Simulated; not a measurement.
## SnS4 polymorphs, one row open

Computed with DFT PBE, scalar-relativistic, plane waves, PAW. All cells share a 420 eV cutoff and Γ-centred k meshes spaced at most about 0.3 Å⁻¹ (about 0.25 or finer for metals, 2π included). No spin polarisation.

These are static total energies at zero pressure. Rows are sorted by volume; energies count from the lowest form computed. Coordination counts S atoms around Sn (those within 1.25 times the shortest such distance or 1.15 times the sum of covalent radii, 1.27 where that leaves under three; a plus sign parts nearer from farther groups; the shortest distance is added where it exceeds 1.18 times the sum of covalent radii).

| row | form | source | atoms | coordination | V (Å³/atom) | gap on mesh (eV) | ΔE (meV/atom) |
| --- | --- | --- | --- | --- | --- | --- | --- |
| 1 | P-43m | invented | 5 | Sn 4 | 22.5 | 0 | 624 |
| 2 | P4/mmm | invented | 5 | Sn 6 from 2.9 Å | 22.7 | 0 | 522 |
| 3 | Im-3m | invented | 5 | Sn 8 | 23.2 | 0 | ? |
| 4 | I-43m | invented | 5 | Sn 4+4 | 24.5 | 0 | 598 |
| 5 | P6/mmm | invented | 5 | Sn 8 | 26.0 | 0 | 616 |
| 6 | R-3m | invented | 5 | Sn 6 | 26.7 | 0 | 0 |
| 7 | F-43m | invented | 5 | Sn 4 | 43.4 | 0 | 680 |

The cell of row 3:

```
Sn S
1.0
    -3.07281    3.07281    3.07281
     3.07281   -3.07281    3.07281
     3.07281    3.07281   -3.07281
Sn S
1 4
Direct
  0.00000 0.00000 0.00000
  0.50000 0.50000 0.50000
  0.50000 0.00000 0.00000
  0.00000 0.00000 0.50000
  0.00000 0.50000 0.00000
```

Question: Estimate the missing energy, and say where the row ranks.

Answer: 0.66 eV/atom, which puts it above row 1 and below row 7. Counting S atoms around Sn, row 3 has Sn 8 and the lowest form (row 6) has Sn 6. The lowest form (row 6) holds S–S nets (shortest 2.28 Å); in row 3 the shortest S–S distance is 3.07 Å.

An observed structure of this formula, if there is one, may be missing.

For metals, differences of a few meV/atom aren't resolved. Weakly bound directions are ill-defined at this level, which has no dispersion term (R-3m, P-43m, F-43m), and this can change margins and order among such cells. Even the lowest of the cells shown lies +0.04 eV/atom against the elements. Cells relaxed within their symmetry can be saddle points. Some types were kept out of the candidates beforehand, so the set may lack a known form.
